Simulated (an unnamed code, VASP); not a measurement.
## CdSe2 in VASP and in the unnamed code

```
Cd Se
1.0
     3.74641    0.00000    0.00000
     0.00000    3.74641    0.00000
     0.00000    0.00000    5.39757
Cd Se
1 2
Direct
  0.00000 0.00000 0.00000
  0.50000 0.50000 0.26826
  0.50000 0.50000 0.73174
```

Change from the starting cell: species swapped into the Ga2Cu type (P4/mmm, No. 123).

Alike in both runs: functional PBE; k mesh 12 × 12 × 8; occupations gaussian, width 0.1 eV; no spin polarisation.

The unnamed code relaxed the structure, and its values are those at the end. VASP's run is a single point on that final structure, the one shown.

|  | VASP | unnamed code |
| --- | --- | --- |
| version | VASP 6.6.1 | unnamed code |
| potentials or method | VASP PAW PBE potentials, release 64 (Cd, Se) | scalar-relativistic, plane waves, PAW |
| plane-wave cutoff (eV) | 520 | 420 |
| valence electrons in the cell | 24 | 52 |

```csv
,VASP,unnamed code,unnamed code less VASP
gap on the k mesh at the Fermi level (eV),none,none,-
pressure (GPa),0.2,0.0,-0.19
rms of the force components (eV/Å),0.007,0.001,-0.0061
```

A gap of «none» marks a metal or a gap that the smearing closes. The two sets of potentials don't hold the same shells in valence.

Time and hardware:

|  | VASP | unnamed code |
| --- | --- | --- |
| wall time | not given | 212 s |
| run on | 1 core | 1 thread |
| processor | AMD EPYC 9R45 (Zen 5) | Arm Neoverse N1 |
| launch command | `mpirun -np 1 vasp_std > vasp.out` | `dft run input.yaml --threads 1 --pin off --max-ram 2048MiB --backend cpu --events-out ev --progress --plain --runs-dir out` |

Each run was timed once on a host shared with other jobs, which can slow it. The unnamed code's time covers its whole relaxation, of 6 steps. The unnamed code was a development build. These times show the scale of the cost.
